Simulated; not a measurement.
This input for ZrGeS in the PbFCl-type structure was spoiled on purpose:

```yaml
crystal:
  lattice:
    - [3.6488378599, 0.0, 0.0]
    - [0.0, 3.6488378599, 0.0]
    - [0.0, 0.0, 8.0887703994]
  atoms:
    - { symbol: Zr, position: [0.5, 0.0, 0.2758628248] }
    - { symbol: Zr, position: [0.0, 0.5, 0.7241371752] }
    - { symbol: Ge, position: [0.0, 0.0, 0.0] }
    - { symbol: Ge, position: [0.5, 0.5, 0.0] }
    - { symbol: S, position: [0.5, 0.0, 0.6211492702] }
    - { symbol: S, position: [0.0, 0.5, 0.3788507298] }
basis:
  ecutwfc: 420
  ecutrho_ratio: 4
kpoints:
  mp_grid: { grid: [0, 8, 4] }
hamiltonian:
  xc: pbe
scf:
  occupations: { method: gaussian, width: 0.05 }
  max_iter: 80
output:
  forces: true
  stress: true
```

Launched as:
```sh
dft run input.yaml --threads 4 --pin off --max-ram 7168MiB --backend cpu --events-out ev --progress --plain --runs-dir out
```

Task: What is wrong with it?

Result: A k-mesh with a zero. Against the sound input: kpoints.mp_grid.grid: [8, 8, 4] → [0, 8, 4] (the cap on iterations is only a precaution).

What the program printed:

```
Error: invalid value for `kpoints.mp_grid.grid`: each dimension must be in 1..=255
```

The input was refused before any iteration. Run time: 0.05 s on 4 threads of Arm Neoverse V1, on a shared host, peak memory 0.084 GiB. The run before the change (PBE, 420 eV, 8×8×4 mesh) gave:

```tsv
run	P (GPa)	gap on the mesh (eV)	cell moment (μB)	largest force component (eV/Å)
sound	0.0	metal	–	0.000
```

The start was a prototype's sites filled with these elements; the Crystallography Open Database holds the compound in this structure.
